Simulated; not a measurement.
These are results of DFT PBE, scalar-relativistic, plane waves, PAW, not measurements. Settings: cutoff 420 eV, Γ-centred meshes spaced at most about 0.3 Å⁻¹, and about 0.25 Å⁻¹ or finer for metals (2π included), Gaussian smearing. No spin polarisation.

These are static total energies at zero pressure.

Question: Which of these relaxed structures of YTl4 is the lowest in energy?
A.

```
Y Tl
1.0
     7.60820    0.00000    0.00000
    -3.80410    6.58889    0.00000
     0.00000    0.00000    3.41863
Y Tl
1 4
Cartesian
  0.0000 0.0000 1.7093
  0.0000 4.3926 0.0000
  5.3387 1.3103 0.0000
  3.8041 3.9683 0.0000
  2.2695 1.3103 0.0000
```

B.

```
Y Tl
1.0
     5.58215   -2.28643    0.00000
     5.58215    2.28643    0.00000
    -5.54941    0.00000    5.59556
Y Tl
1 4
Direct
  0.00000 0.00000 0.00000
  0.80063 0.80063 0.20093
  0.19937 0.19937 0.79907
  0.59973 0.59973 0.39986
  0.40027 0.40027 0.60014
```

Answer: B. The other, A, lies 196 meV/atom higher. Forms: B C2/m; A P-6m2. Counting all near atoms (those within 1.25 times the shortest distance at each site; a plus sign parts nearer from farther groups; a slash parts the counts of unlike sites): B has Y 12, Tl 12; A has Y 8, Tl 2+6/6+2. Origin: A, invented; B, invented, then shaken at random and relaxed again.

These runs have no spin–orbit coupling, which can matter for Tl. Cells relaxed within their symmetry can be saddle points. Some candidate types were left out of the draw beforehand, so a known form may be missing.
